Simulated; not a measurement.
## Mn, A15: geometry optimisation

The calculation used an electronic-structure code, DFT, PBE, plane waves (420 eV) with PAW, scalar-relativistic.

k-point mesh 6×6×6, Fermi-Dirac smearing 0.05 eV, starting moments 3.00 ×8 μB. Cell and atoms relax.

Starting structure:

```
Mn
1.0
     4.54677    0.00000    0.00000
     0.00000    4.54677    0.00000
     0.00000    0.00000    4.54677
Mn
8
Cartesian
  0.0000 0.0000 0.0000
  2.2734 2.2734 2.2734
  1.1367 0.0000 2.2734
  3.4101 0.0000 2.2734
  2.2734 1.1367 0.0000
  2.2734 3.4101 0.0000
  0.0000 2.2734 1.1367
  0.0000 2.2734 3.4101
```

**Question.** The pressure at the start is -15.3 GPa. By how much does the volume change?

**Answer.** From 11.75 to 10.78 Å³ per atom, -8.2 %. The final cell has a = 4.419 Å.

**Question.** How much energy does the relaxation gain?

**Answer.** 58.7 meV per atom.

**Question.** Which magnetic state does it end in?

**Answer.** ferromagnetic, net 0.07 μB per atom; moments -0.12 ×2, -0.06 ×6 μB.

Time and hardware: the PBE relaxation behind this (8 atoms in its input) took 3.5 min of wall time on 2 threads (processor not recorded). The program was a development build.
